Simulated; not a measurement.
Theory: DFT PBE, scalar-relativistic, plane waves, PAW. All cells share a 420 eV cutoff and Γ-centred k meshes spaced at most about 0.3 Å⁻¹ (about 0.25 or finer for metals, 2π included). No spin polarisation.

These are static total energies at zero pressure.

**Question.** Order these relaxed structures of LaLu₂N₃ by energy, lowest first, with the energy over the lowest of them.
A.

```cif
data_structure
_symmetry_space_group_name_H-M 'I4/mmm'
_symmetry_Int_Tables_number 139
_cell_length_a 3.5185
_cell_length_b 3.5185
_cell_length_c 14.9391
_cell_angle_alpha 90.000
_cell_angle_beta 90.000
_cell_angle_gamma 90.000
_cell_volume 184.95
loop_
_atom_site_label
_atom_site_type_symbol
_atom_site_symmetry_multiplicity
_atom_site_Wyckoff_symbol
_atom_site_fract_x
_atom_site_fract_y
_atom_site_fract_z
_atom_site_occupancy
La1 La 2 a 0.00000 0.00000 0.00000 1
Lu1 Lu 4 e 0.50000 0.50000 0.17265 1
N1 N 2 b 0.50000 0.50000 0.00000 1
N2 N 4 e 0.50000 0.50000 0.32536 1
```

B.

```cif
data_structure
_symmetry_space_group_name_H-M 'P-3m1'
_symmetry_Int_Tables_number 164
_cell_length_a 3.4828
_cell_length_b 3.4828
_cell_length_c 8.6265
_cell_angle_alpha 90.000
_cell_angle_beta 90.000
_cell_angle_gamma 120.000
_cell_volume 90.62
loop_
_atom_site_label
_atom_site_type_symbol
_atom_site_symmetry_multiplicity
_atom_site_Wyckoff_symbol
_atom_site_fract_x
_atom_site_fract_y
_atom_site_fract_z
_atom_site_occupancy
La1 La 1 a 0.00000 0.00000 0.00000 1
Lu1 Lu 2 d 0.66667 0.33333 0.65692 1
N1 N 1 b 0.00000 0.00000 0.50000 1
N2 N 2 d 0.66667 0.33333 0.18693 1
```

C.

```cif
data_structure
_symmetry_space_group_name_H-M 'C2/c'
_symmetry_Int_Tables_number 15
_cell_length_a 6.1024
_cell_length_b 10.5348
_cell_length_c 6.0327
_cell_angle_alpha 90.000
_cell_angle_beta 109.172
_cell_angle_gamma 90.000
_cell_volume 366.31
loop_
_atom_site_label
_atom_site_type_symbol
_atom_site_symmetry_multiplicity
_atom_site_Wyckoff_symbol
_atom_site_fract_x
_atom_site_fract_y
_atom_site_fract_z
_atom_site_occupancy
La1 La 4 e 0.50000 0.41814 0.25000 1
Lu1 Lu 4 e 0.50000 0.08517 0.25000 1
Lu2 Lu 4 e 0.50000 0.75587 0.25000 1
N1 N 8 f 0.72704 0.90973 0.49844 1
N2 N 4 c 0.25000 0.75000 0.50000 1
```

**Answer.** B (0 meV/atom), C (24 meV/atom), A (50 meV/atom). Forms: B P-3m1; C C2/c; A I4/mmm. Counting N atoms around La and Lu (those within 1.25 times the shortest such distance or 1.15 times the sum of covalent radii; a plus sign parts nearer from farther groups): B has La 6, Lu 6; C has La 6, Lu 6; A has La 6, Lu 1+5. All come from invented guesses.

For metals, differences of a few meV/atom aren't resolved. Cells relaxed within their symmetry can be saddle points. Some types were kept out of the candidates beforehand, so the set may lack a known form.
